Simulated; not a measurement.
Level of theory: DFT PBE, scalar-relativistic, plane waves, PAW. Settings: cutoff 420 eV, Γ-centred meshes spaced at most about 0.3 Å⁻¹, and about 0.25 Å⁻¹ or finer for metals (2π included), Gaussian smearing. No spin polarisation.

All energies are static (0 K, no zero-point motion).

Two relaxed structures of Sc2Ga3N3:

A.

```xyz
8
Lattice="3.1024 0.0000 0.0000 0.0000 3.1024 0.0000 0.0000 0.0000 11.7965" Properties=species:S:1:pos:R:3 pbc="T T T"
Sc    1.5512    1.5512    9.6079
Sc    1.5512    1.5512    2.1886
Ga    0.0000    0.0000    0.0000
Ga    0.0000    0.0000    4.5081
Ga    0.0000    0.0000    7.2884
N     0.0000    0.0000    9.6199
N     0.0000    0.0000    2.1766
N     1.5512    1.5512    0.0000
```

B.

```xyz
8
Lattice="-1.5532 1.5532 11.5159 1.5532 -1.5532 11.5159 1.5532 1.5532 -11.5159" Properties=species:S:1:pos:R:3 pbc="T T T"
Sc    0.0000    0.0000   13.6872
Sc    0.0000    0.0000    9.3446
Ga    0.0000    0.0000    0.0000
Ga    0.0000    0.0000    4.6839
Ga    0.0000    0.0000   18.3479
N     0.0000    0.0000    2.1654
N     0.0000    0.0000   20.8664
N     0.0000    0.0000   11.5159
```

Question: Which is lower in energy, and by how much?

Answer: B is lower, by 13 meV/atom. A has space group P4/mmm (No. 123), 14.2 Å³/atom and no gap on its mesh; B has space group I4/mmm (No. 139), 13.9 Å³/atom and no gap. Counting N atoms around Ga and Sc (those within 1.25 times the shortest such distance or 1.15 times the sum of covalent radii, 1.27 where that leaves under three; the shortest distance is added where it exceeds 1.18 times the sum of covalent radii; a slash parts the counts of unlike sites), A has Sc 5, Ga 1 from 2.3 Å/6 and B has Sc 5, Ga 1 from 2.5 Å/6. In A, Sc has 5 N at 2.19 Å, 8 Ga at 3.10–3.19 Å and 4 Sc at 3.10 Å; Ga on a site of symmetry 4/mmm has 6 N at 2.18–2.19 Å, 8 Sc at 3.10 Å and 4 Ga at 3.10 Å; N on a site of symmetry 4mm is surrounded by 1 Ga at 2.18 Å, 4 Sc at 2.19 Å and 1 Ga at 2.33 Å; 2 more sites not described. In B, Sc is surrounded by 5 N at 2.17–2.20 Å, 4 Ga at 3.09 Å and 4 Sc at 3.11 Å; around Ga on a site of symmetry 4/mmm lie 6 N at 2.17–2.20 Å, 8 Sc at 3.09 Å and 4 Ga at 3.11 Å; N on a site of symmetry 4mm is surrounded by 1 Ga at 2.17 Å, 4 Sc at 2.20 Å and 1 Ga at 2.52 Å; 2 more sites not described. Both come from invented guesses. The lowest form computed isn't among them: it has space group P-3m1 (No. 164), 14.4 Å³/atom and lies 29 meV/atom below the best shown.

The k mesh leaves some 4 meV/atom of noise in the energy of each metallic cell. Cells relaxed within their symmetry can be saddle points. Some candidate types were left out of the draw beforehand, so a known form may be missing.
